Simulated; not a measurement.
Run this with the program's Python interface and show what comes out.

Script `run_prototypes.py`:
```python
# -*- coding: utf-8 -*-
"""Relaxed energies of Cs3Bi in several structure types."""

import csv
import warnings

import dft as az
import numpy as np
import spglib


def cu3au(A, B, a):
    return (
        az.Lattice.cubic(a)
        .space_group(221)
        .atom(A, (0, 0, 0))
        .atom(B, (0, 0.5, 0.5))
    )


def fe3al(first, second, a):
    return (
        az.Lattice.fcc(a)
        .space_group(225)
        .atom(first, (0, 0, 0))
        .atom(second, (0.5, 0.5, 0.5))
        .atom(second, (0.25, 0.25, 0.25))
        .primitive()
    )


def reo3(a_site, b_site, a):
    return (
        az.Lattice.cubic(a)
        .space_group(221)
        .atom(a_site, (0, 0, 0))
        .atom(b_site, (0.5, 0, 0))
    )


def run_phase(name, crystal):
    calc = (
        crystal.calculation()
        .functional("lda")
        .scf(tolerance=1e-07, algorithm="direct_min")
        .basis(460)
        .kpoints(spacing=0.39)
        .occupations("cold", width=0.1)
        .stress()
        .band_table()
    )
    calc = calc.relax(force_tolerance=0.02, max_steps=60, cell=True)
    return calc.run(threads=1, backend="cpu")


def pressure_gpa(outcome):
    return float(np.trace(outcome.report["stress_gpa"]) / 3)


def volume_per_atom(outcome):
    return abs(np.linalg.det(outcome.lattice.cell_ang)) / len(outcome.lattice.sites)


def space_group(outcome):
    sites = outcome.report["lattice"]["sites"]
    kinds = sorted({site["symbol"] for site in sites})
    cell = (outcome.lattice.cell_ang, [site["position_frac"] for site in sites], [kinds.index(site["symbol"]) for site in sites])
    return spglib.get_spacegroup(cell, symprec=0.01)

# starting lattice constants are rough guesses; the relaxation finds the rest
warnings.simplefilter("ignore")

phases = {}
phases["Cu3Au"] = cu3au("Bi", "Cs", 5.92)
phases["Fe3Al"] = fe3al("Bi", "Cs", 9.39)
phases["ReO3"] = reo3("Bi", "Cs", 6.46)

done = {}
for name, crystal in phases.items():
    try:
        done[name] = run_phase(name, crystal)
    except az.NonConvergedError as error:
        print(name, "did not converge:", str(error)[:120])

energy = {name: o.report["energy_sigma0_ev"] / len(o.lattice.sites) for name, o in done.items()}
lowest = min(energy.values())
rows = [(name, len(o.lattice.sites), 1000 * (energy[name] - lowest), pressure_gpa(o), volume_per_atom(o), space_group(o)) for name, o in done.items()]
rows.sort(key=lambda row: row[2])
with open("prototypes.csv", "w", newline="") as handle:
    writer = csv.writer(handle)
    writer.writerow(["phase", "atoms", "dE (meV/atom)", "P (GPa)", "V (A^3/atom)", "space group"])
    writer.writerows([round(v, 4) if isinstance(v, float) else v for v in row] for row in rows)
print(open("prototypes.csv").read())
print("lowest in energy:", rows[0][0])
```

```console
$ python run_prototypes.py
phase,atoms,dE (meV/atom),P (GPa),V (A^3/atom),space group
Fe3Al,4,0.0,-0.0321,44.7855,Fm-3m (225)
Cu3Au,4,150.2549,-0.0114,46.7883,Pm-3m (221)
ReO3,4,291.8857,0.042,101.9782,Pm-3m (221)

lowest in energy: Fe3Al
```

Notes:
- The settings weren't tested for convergence.
- For the metals among these phases the mesh is modest: differences between phases can be off by up to 40 meV an atom.
- The program warned that this SCF threshold is loose for forces or stresses.
- Pressure is positive in compression.
- Spin-orbit coupling, which matters for elements this heavy, is left out.
- The cells are built on prototypes, so most aren't the phase found in nature. Rows bear the name of their start, and a relaxation keeps or raises the symmetry. Differences under about 40 meV an atom lie within the error of mesh and functional.
- The script silences warnings, which a real study should read.
- Timing: 39 s on 1 thread of Intel(R) Xeon(R) 6975P-C (Granite Rapids), on a shared host, peak memory 0.62 GiB.

(A comment or docstring line of the script was reworded after the run, the code is as it ran.)
